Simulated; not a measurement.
**Competing defect configurations in cubic perovskite SrSnO3, charge 0**

Calculated with an electronic-structure code (density functional theory, PAW, plane waves); no spin–orbit coupling unless a column names it. Supercell Sr8Sn8O24B, charge 0, a = 8.117 Å, b = 8.117 Å, c = 8.117 Å, α = 90.00°, β = 90.00°, γ = 90.00°, the single k point (¼, ¼, ¼). All starts hold the same atoms, so total energies compare directly. Each was relaxed with PBEsol in a fixed cell; other functionals are single points on PBEsol atoms.

Starts (places in fractions of the cell):
- start 1: B started in the widest void at (0.500, 0.750, 0.500)
- start 2: an added B started as a split pair with a Sn atom at (0.250, 0.250, 0.250)
- start 3: an added B started as a split pair with an O atom at (0.250, 0.250, 0.500)
- start 4: B started on a Sn site and Sn started in the widest void, 2.87 Å apart at the start at (0.250, 0.250, 0.250; 0.500, 0.250, 0.500)
- start 5: B started on an O site and O started in the widest void, 2.03 Å apart at the start at (0.250, 0.250, 0.500; 0.250, 0.500, 0.500)
- start 6: B started midway between two neighbours at (0.375, 0.375, 0.500)

Which start is likely to end lowest, and by about how much?

PBEsol: start 2, by 0.24 eV over the next; r²SCAN: start 2, by 0.15 eV over the next; HSE06: start 3, by 0.06 eV over the next of those run.

| start | PBEsol energy above the lowest (eV) | r²SCAN energy above the lowest (eV) | HSE06 energy above the lowest (eV) | moment (μB, PBEsol) | nearest atoms at the end (Å) |
| --- | --- | --- | --- | --- | --- |
| start 1 | 1.61 | 1.22 | 0.39 | 1.0 | O 1.34, O 1.38, Sn 2.19, Sn 2.46 |
| start 2 | 0.00 | 0.00 | – | 1.0 | O 1.43, O 1.44, O 1.49, Sn 2.13 |
| start 3 | 1.39 | 0.62 | 0.00 | 1.0 | O 1.26, Sn 2.22, Sn 2.22, Sr 2.91 |
| start 4 | 0.24 | 0.15 | – | 1.0 | O 1.38, O 1.38, O 1.39, Sn 2.54 |
| start 5 | 1.46 | 0.69 | 0.08 | 1.0 | O 1.26, Sn 2.22, Sn 2.22, O 2.73 |
| start 6 | 1.42 | 0.68 | 0.06 | 1.0 | O 1.26, Sn 2.21, Sn 2.22, O 2.85 |

The functionals didn't all run on the same starts, so their winners can't be compared. By HSE06 the Boltzmann weight of the second against the lowest is about 0.5 at 1000 K, before site counts and vibrations. In start 3, start 4, start 6 an atom moved over 1.2 Å, so the end is another structure than the start's name says.

Nearest atoms count from the first placed atom, else from the first vacant site. Each end is a point of small forces, not tested as a minimum, and a lower structure may exist that no start reached. The ideal cubic host may itself distort, and open points of one kind can be equal by symmetry.

Run times: 16 timed runs behind this (inputs of 41 atoms) took 38 s to 4.1 min of wall time each (median 2 min), on 7 threads of Arm Neoverse V2. For example: r2SCAN single point (6 runs), 38 to 44 s each; PBEsol relaxation (5 runs), 1.7 to 3.8 min each; HSE06 single point (4 runs), 3.4 to 4.1 min each. Launch command: `dft run in.yaml --threads 7 --pin off --max-ram 13300MiB --runs-dir r --events-out ev --progress --plain`. This isn't a like-for-like benchmark. The machines were shared, so the times are rough. The program was a development build.
